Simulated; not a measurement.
Method: DFT PBE, scalar-relativistic, plane waves, PAW. Settings: cutoff 420 eV, Γ-centred meshes spaced at most about 0.3 Å⁻¹, and about 0.25 Å⁻¹ or finer for metals (2π included), Gaussian smearing. Spin is collinear.

All energies are static (0 K, no zero-point motion).

Question: Order these relaxed structures of VTe₄Mo by energy, lowest first, with the energy over the lowest of them.
A.
(parallel moments up to 0.8 μB)
```
CELL_PARAMETERS angstrom
3.55778 0.00000 0.00000
-1.77889 3.08113 0.00000
0.00000 0.00000 15.29681
ATOMIC_POSITIONS crystal
V 0.00000 0.00000 0.00000
Te 0.66667 0.33333 0.37996
Te 0.66667 0.33333 0.88569
Te 0.33333 0.66667 0.11431
Te 0.33333 0.66667 0.62004
Mo 0.00000 0.00000 0.50000
```

B.
(parallel moments up to 1.0 μB)
```
CELL_PARAMETERS angstrom
3.57948 0.00000 0.00000
-1.78974 3.09992 0.00000
0.00000 0.00000 15.06343
ATOMIC_POSITIONS crystal
V 0.66667 0.33333 0.50000
Te 0.33333 0.66667 0.38327
Te 0.66667 0.33333 0.88052
Te 0.33333 0.66667 0.61673
Te 0.66667 0.33333 0.11948
Mo 0.33333 0.66667 0.00000
```

Answer: B (0 meV/atom), A (89 meV/atom). Forms: B P-6m2; A P-3m1. Counting Te atoms around Mo and V (those within 1.25 times the shortest such distance or 1.15 times the sum of covalent radii, 1.27 where that leaves under three): B has V 6, Mo 6; A has V 6, Mo 6. Both come from invented guesses.

Weakly bound directions are ill-defined at this level, which has no dispersion term (P-6m2, P-3m1), and this can change margins and order among such cells. These runs have no spin–orbit coupling, which can matter for Te. The magnetic state reached may not be the lowest. Cells relaxed within their symmetry can be saddle points. Some types were kept out of the candidates beforehand, so the set may lack a known form.
